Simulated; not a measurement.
Input, command and steps of a relaxation.

```yaml
crystal:
  lattice:
    - [2.2913, 2.2913, 4.5826]
    - [-2.2913, -2.2913, 4.5826]
    - [6.8739, -4.5826, 2.2913]
  atoms:
    - { symbol: "N", position: [0.946015916, 0.7518880119, 0.6003243216] }
    - { symbol: "N", position: [0.8539697305, 0.2482203586, 0.8025313961] }
    - { symbol: "N", position: [0.3502318165, 0.7568582745, 0.8008698865] }
    - { symbol: "N", position: [0.7454753613, 0.7479293803, 0.9986022705] }
    - { symbol: "N", position: [0.1496134508, 0.7516426017, 0.1999223623] }
    - { symbol: "N", position: [0.0451232638, 0.2505486592, 0.3995610449] }
    - { symbol: "N", position: [0.5512303332, 0.7493608293, 0.400468591] }
    - { symbol: "N", position: [0.447750174, 0.2482599279, 0.5958505248] }
    - { symbol: "N", position: [0.2541098673, 0.251116802, 0.9955891253] }
    - { symbol: "N", position: [0.6489262008, 0.2491323884, 0.2005194554] }
    - { symbol: Sc, position: [0.1030187642, 0.4974470241, 0.8010093278] }
    - { symbol: Sc, position: [0.5967966923, 0.0011146874, 0.7995242197] }
    - { symbol: Sc, position: [0.2951539923, 0.498501532, 0.4047192054] }
    - { symbol: Sc, position: [0.8021862044, 0.9942847114, 0.3994286634] }
    - { symbol: Sc, position: [0.4989259467, 0.5010592923, 0.0004624927] }
    - { symbol: Ta, position: [0.1964781646, 0.9998540069, 0.6032585379] }
    - { symbol: Ta, position: [0.999773265, 0.0008438057, 0.0032307682] }
    - { symbol: Ta, position: [0.3974605486, 0.0068774096, 0.2022054675] }
    - { symbol: Ta, position: [0.6993455522, 0.4999132243, 0.6014463097] }
    - { symbol: Ta, position: [0.9035424326, 0.5008923832, 0.1974565682] }
  symmetry: { detect: false }
basis:
  ecutwfc: 420
kpoints:
  mp_grid: { grid: [3, 3, 2], shift: [0.0, 0.0, 0.5] }
hamiltonian:
  xc: pbe
scf:
  occupations: { method: gaussian, width: 0.1 }
  lower_state_search: "off"
output:
  forces: true
  stress: true
  eigenvalues: true
relax:
  adjacent_minimum: "off"
  f_tol: 0.04
  max_steps: 50
  cell: { stress_tol: 0.3 }
```

```bash
dft run input.yaml --threads 4 --pin off --max-ram 9216MiB --backend cpu --events-out ev --progress --plain --runs-dir out
```

Level of theory: DFT PBE, scalar-relativistic, plane waves, PAW.

Of 7 frames 7 are shown, positions in Å and forces in eV/Å; the SCF threshold varies from step to step. Steps run on the plane waves of an earlier cell, with a Pulay correction in the pressure. The basis is chosen afresh for the last frame, the zero of the energies, and can be on the way; energy and pressure step there, also at an unchanged geometry.

```xyz
20
Lattice="2.2913 2.2913 4.5826 -2.2913 -2.2913 4.5826 6.8739 -4.5826 2.2913" Properties=species:S:1:pos:R:3:forces:R:3 pbc="T T T" step=1 free_energy_over_end_meV_per_atom=91.15 pressure_GPa=-21.41
N     4.5714   -2.3062    9.1563    0.2370    0.0710    0.1700
N     6.9045   -2.2897    6.8897   -0.2740    0.4260   -0.1420
N     4.5734   -4.6018    6.9084   -0.3970    0.1220   -0.3760
N     6.8587   -4.5818    9.1318    0.5780   -0.4740    0.5350
N    -0.0052   -2.2956    4.5882   -0.3270   -0.1000   -0.0150
N     2.2759   -2.3017    2.2705    0.1200    0.0060    0.1110
N     2.2988   -2.2892    6.8777    0.0250   -0.0510   -0.0780
N     4.5529   -2.2735    4.5548    0.3290   -0.2460   -0.0010
N     6.8504   -4.5555    4.5964    0.6050   -0.5610   -0.1930
N     2.2944   -0.0029    4.5749    0.0730    0.3200    0.0520
Sc    4.6023   -4.5745    4.5870   -0.1430   -0.2730    0.0830
Sc    6.8607   -2.2990    4.5719    0.2270    0.0600    0.0770
Sc    2.3161   -2.3206    4.5643   -0.3750    0.3870    0.1050
Sc    2.3055   -2.2706    9.1477   -0.1530   -0.2530    0.1290
Sc   -0.0017   -0.0070    4.5836   -0.0240    0.0490    0.0220
Ta    2.3060   -4.6053    6.8646   -0.1690    0.1500   -0.0420
Ta    2.3111    2.2740    4.5928   -0.1270    0.0360   -0.0490
Ta    2.2849   -0.0317    2.3162   -0.0600    0.1670   -0.2100
Ta    4.5912   -2.2992    6.8738   -0.1540    0.1660    0.1700
Ta    2.2799    0.0177    6.8884    0.0100   -0.0010   -0.3470
20
Lattice="2.1922 2.1901 4.4040 -2.1681 -2.1784 4.3861 6.6105 -4.4298 2.2098" Properties=species:S:1:pos:R:3:forces:R:3 pbc="T T T" step=2 free_energy_over_end_meV_per_atom=7.21 pressure_GPa=8.77
N     4.4300   -2.2122    8.8080    0.0780   -0.0480    0.0450
N     6.6053   -2.1932    6.6120   -0.0290   -0.1820   -0.0510
N     4.3901   -4.4104    6.6047    0.2150    0.0350   -0.0670
N     6.6638   -4.4645    8.8069   -0.2710    0.1910   -0.1750
N    -0.0099   -2.2024    4.3848    0.1260    0.0650    0.0880
N     2.2048   -2.2127    2.1933    0.0990   -0.0490    0.0120
N     2.2273   -2.1978    6.5968    0.0380   -0.0820   -0.0250
N     4.4048   -2.2326    4.3892    0.1380    0.0270    0.0440
N     6.6399   -4.4413    4.4069   -0.0640    0.0750    0.1840
N     2.2056    0.0203    4.3874   -0.0050   -0.1360    0.0810
Sc    4.4496   -4.4455    4.4061   -0.2130    0.2590    0.0380
Sc    6.6250   -2.2422    4.4013   -0.2000    0.0060    0.1110
Sc    2.2127   -2.1937    4.3934   -0.2000    0.0490    0.0390
Sc    2.2374   -2.2055    8.7888   -0.0240   -0.0370    0.0180
Sc   -0.0001    0.0090    4.4010    0.0260   -0.0040   -0.1220
Ta    2.2259   -4.3938    6.5866   -0.1180    0.1170   -0.0680
Ta    2.1839    2.1910    4.4088    0.1300   -0.1070    0.0490
Ta    2.2039   -0.0376    2.2061    0.0320    0.0760   -0.0550
Ta    4.4090   -2.2060    6.6152    0.1160   -0.1370   -0.0770
Ta    2.2188   -0.0010    6.5851    0.1280   -0.1200   -0.0670
20
Lattice="2.2183 2.2194 4.4466 -2.2174 -2.2249 4.4489 6.6532 -4.4450 2.2273" Properties=species:S:1:pos:R:3:forces:R:3 pbc="T T T" step=3 free_energy_over_end_meV_per_atom=-1.02 pressure_GPa=-1.17
N     4.4408   -2.2298    8.9073    0.0860   -0.0310    0.0400
N     6.6543   -2.1987    6.6764   -0.0740   -0.0100   -0.0410
N     4.4049   -4.4508    6.6804    0.0210    0.0390   -0.0670
N     6.6764   -4.4770    8.8921   -0.0020   -0.0690    0.0570
N    -0.0303   -2.2354    4.4433    0.0050    0.0230    0.0580
N     2.2142   -2.2302    2.2211    0.0580   -0.0250   -0.0060
N     2.2259   -2.2275    6.6778    0.0130   -0.0350   -0.0320
N     4.4269   -2.2332    4.4348    0.1310   -0.0270    0.0260
N     6.6690   -4.4582    4.4551    0.0990   -0.0720    0.0040
N     2.2201    0.0181    4.4344    0.0180    0.0100    0.0800
Sc    4.4538   -4.4620    4.4536   -0.1140    0.0240    0.0670
Sc    6.6635   -2.2368    4.4405   -0.0110    0.0240    0.0660
Sc    2.2095   -2.2170    4.4475   -0.1480    0.0840    0.0010
Sc    2.2264   -2.2332    8.8954   -0.0470   -0.0450    0.0090
Sc   -0.0082   -0.0016    4.4474   -0.0120    0.0070   -0.0430
Ta    2.2111   -4.4464    6.6688   -0.1260    0.1310   -0.0900
Ta    2.2167    2.2138    4.4527    0.0600   -0.0290   -0.0100
Ta    2.2233   -0.0247    2.2275    0.0100    0.0690   -0.0250
Ta    4.4344   -2.2239    6.6870   -0.0210   -0.0160   -0.0200
Ta    2.2272   -0.0053    6.6586    0.0540   -0.0530   -0.0740
20
Lattice="2.2146 2.2119 4.4521 -2.1939 -2.2067 4.4391 6.6696 -4.4691 2.2357" Properties=species:S:1:pos:R:3:forces:R:3 pbc="T T T" step=4 free_energy_over_end_meV_per_atom=-1.58 pressure_GPa=-0.37
N     4.4663   -2.2378    8.9088    0.0570   -0.0220    0.0260
N     6.6674   -2.2181    6.6849   -0.0340   -0.0220   -0.0310
N     4.4336   -4.4578    6.6804    0.0250    0.0160   -0.0360
N     6.7083   -4.4944    8.9003   -0.0190   -0.0350    0.0250
N    -0.0102   -2.2271    4.4413   -0.0060    0.0210    0.0500
N     2.2280   -2.2360    2.2210    0.0390   -0.0130   -0.0020
N     2.2486   -2.2285    6.6744    0.0040   -0.0230   -0.0180
N     4.4440   -2.2476    4.4381    0.0810   -0.0150    0.0430
N     6.6936   -4.4838    4.4638    0.0610   -0.0240    0.0010
N     2.2270    0.0137    4.4407    0.0020    0.0030    0.0400
Sc    4.4756   -4.4725    4.4580   -0.0810    0.0220    0.0170
Sc    6.6749   -2.2612    4.4526   -0.0250    0.0290    0.0330
Sc    2.2223   -2.2164    4.4465   -0.0910    0.0460    0.0060
Sc    2.2527   -2.2324    8.8925   -0.0150   -0.0370    0.0090
Sc    0.0012    0.0047    4.4454    0.0010   -0.0030   -0.0230
Ta    2.2400   -4.4397    6.6607   -0.0820    0.0880   -0.0370
Ta    2.2139    2.2060    4.4597    0.0790   -0.0500   -0.0290
Ta    2.2269   -0.0308    2.2329   -0.0080    0.0760   -0.0260
Ta    4.4525   -2.2348    6.6886    0.0080   -0.0470    0.0040
Ta    2.2416   -0.0116    6.6602    0.0040   -0.0090   -0.0530
20
Lattice="2.2124 2.2121 4.4474 -2.1998 -2.2112 4.4407 6.6543 -4.4559 2.2310" Properties=species:S:1:pos:R:3:forces:R:3 pbc="T T T" step=5 free_energy_over_end_meV_per_atom=-1.86 pressure_GPa=0.13
N     4.4515   -2.2331    8.9038    0.0360   -0.0150    0.0140
N     6.6507   -2.2084    6.6766   -0.0230   -0.0230   -0.0170
N     4.4160   -4.4505    6.6748    0.0310    0.0090   -0.0160
N     6.6868   -4.4853    8.8937   -0.0240   -0.0120    0.0060
N    -0.0181   -2.2275    4.4419   -0.0010    0.0120    0.0350
N     2.2209   -2.2320    2.2194    0.0300   -0.0110   -0.0060
N     2.2368   -2.2266    6.6706    0.0090   -0.0160   -0.0060
N     4.4342   -2.2415    4.4349    0.0510   -0.0100    0.0340
N     6.6782   -4.4729    4.4578    0.0260   -0.0110    0.0020
N     2.2212    0.0155    4.4380   -0.0010    0.0030    0.0270
Sc    4.4584   -4.4641    4.4547   -0.0470    0.0200    0.0060
Sc    6.6613   -2.2502    4.4467   -0.0210    0.0140    0.0150
Sc    2.2099   -2.2115    4.4444   -0.0590    0.0260   -0.0040
Sc    2.2388   -2.2330    8.8890   -0.0100   -0.0210    0.0030
Sc   -0.0029    0.0026    4.4430   -0.0060    0.0040   -0.0110
Ta    2.2221   -4.4335    6.6578   -0.0570    0.0670   -0.0270
Ta    2.2134    2.2049    4.4542    0.0500   -0.0200   -0.0170
Ta    2.2234   -0.0262    2.2297    0.0070    0.0480   -0.0140
Ta    4.4388   -2.2305    6.6839   -0.0080   -0.0370    0.0020
Ta    2.2342   -0.0120    6.6546    0.0180   -0.0280   -0.0250
20
Lattice="2.2120 2.2115 4.4475 -2.2012 -2.2136 4.4432 6.6502 -4.4534 2.2319" Properties=species:S:1:pos:R:3:forces:R:3 pbc="T T T" step=6 free_energy_over_end_meV_per_atom=-1.93 pressure_GPa=0.14
N     4.4488   -2.2341    8.9070    0.0130   -0.0060    0.0010
N     6.6455   -2.2074    6.6768   -0.0080   -0.0120   -0.0050
N     4.4122   -4.4505    6.6761    0.0220   -0.0010    0.0030
N     6.6806   -4.4850    8.8966   -0.0160    0.0010   -0.0020
N    -0.0199   -2.2285    4.4456   -0.0040    0.0030    0.0180
N     2.2201   -2.2319    2.2203    0.0150   -0.0060   -0.0060
N     2.2343   -2.2283    6.6725    0.0070   -0.0030    0.0010
N     4.4329   -2.2414    4.4377    0.0180   -0.0050    0.0230
N     6.6754   -4.4726    4.4589    0.0050   -0.0040   -0.0060
N     2.2200    0.0152    4.4402   -0.0040    0.0070    0.0100
Sc    4.4523   -4.4625    4.4567   -0.0130    0.0080   -0.0060
Sc    6.6571   -2.2483    4.4480   -0.0120    0.0050    0.0020
Sc    2.2044   -2.2101    4.4462   -0.0210    0.0070   -0.0100
Sc    2.2354   -2.2363    8.8924   -0.0020   -0.0090   -0.0010
Sc   -0.0038    0.0014    4.4434   -0.0050    0.0060    0.0030
Ta    2.2157   -4.4311    6.6596   -0.0240    0.0370   -0.0130
Ta    2.2152    2.2032    4.4535    0.0260   -0.0010   -0.0170
Ta    2.2234   -0.0234    2.2300    0.0110    0.0290    0.0000
Ta    4.4352   -2.2327    6.6862   -0.0190   -0.0290    0.0020
Ta    2.2338   -0.0154    6.6552    0.0110   -0.0280    0.0020
20
Lattice="2.2120 2.2115 4.4475 -2.2012 -2.2136 4.4432 6.6502 -4.4534 2.2319" Properties=species:S:1:pos:R:3:forces:R:3 pbc="T T T" step=7 free_energy_over_end_meV_per_atom=0.00 pressure_GPa=-0.13
N     4.4488   -2.2341    8.9070    0.0130   -0.0060    0.0010
N     6.6455   -2.2074    6.6768   -0.0080   -0.0120   -0.0050
N     4.4122   -4.4505    6.6761    0.0220   -0.0010    0.0030
N     6.6806   -4.4850    8.8966   -0.0170    0.0010   -0.0020
N    -0.0199   -2.2285    4.4456   -0.0040    0.0030    0.0180
N     2.2201   -2.2319    2.2203    0.0150   -0.0060   -0.0060
N     2.2343   -2.2283    6.6725    0.0070   -0.0030    0.0010
N     4.4329   -2.2414    4.4377    0.0180   -0.0060    0.0230
N     6.6754   -4.4726    4.4589    0.0050   -0.0040   -0.0050
N     2.2200    0.0152    4.4402   -0.0040    0.0070    0.0100
Sc    4.4523   -4.4625    4.4567   -0.0130    0.0070   -0.0060
Sc    6.6571   -2.2483    4.4480   -0.0120    0.0050    0.0020
Sc    2.2044   -2.2101    4.4462   -0.0210    0.0070   -0.0100
Sc    2.2354   -2.2363    8.8924   -0.0020   -0.0090   -0.0010
Sc   -0.0038    0.0014    4.4434   -0.0050    0.0060    0.0030
Ta    2.2157   -4.4311    6.6596   -0.0240    0.0370   -0.0130
Ta    2.2152    2.2032    4.4535    0.0260   -0.0010   -0.0170
Ta    2.2234   -0.0234    2.2300    0.0110    0.0290    0.0000
Ta    4.4352   -2.2327    6.6862   -0.0190   -0.0280    0.0030
Ta    2.2338   -0.0154    6.6552    0.0110   -0.0280    0.0020
```

Time: 50 s on 4 threads of Intel(R) Xeon(R) Platinum 8259CL CPU @ 2.50GHz (Skylake/Cascade Lake) (shared host), peak memory 0.9 GiB.

The k mesh is coarse. Spin–orbit coupling is left out, which can shift energies with elements as heavy as these.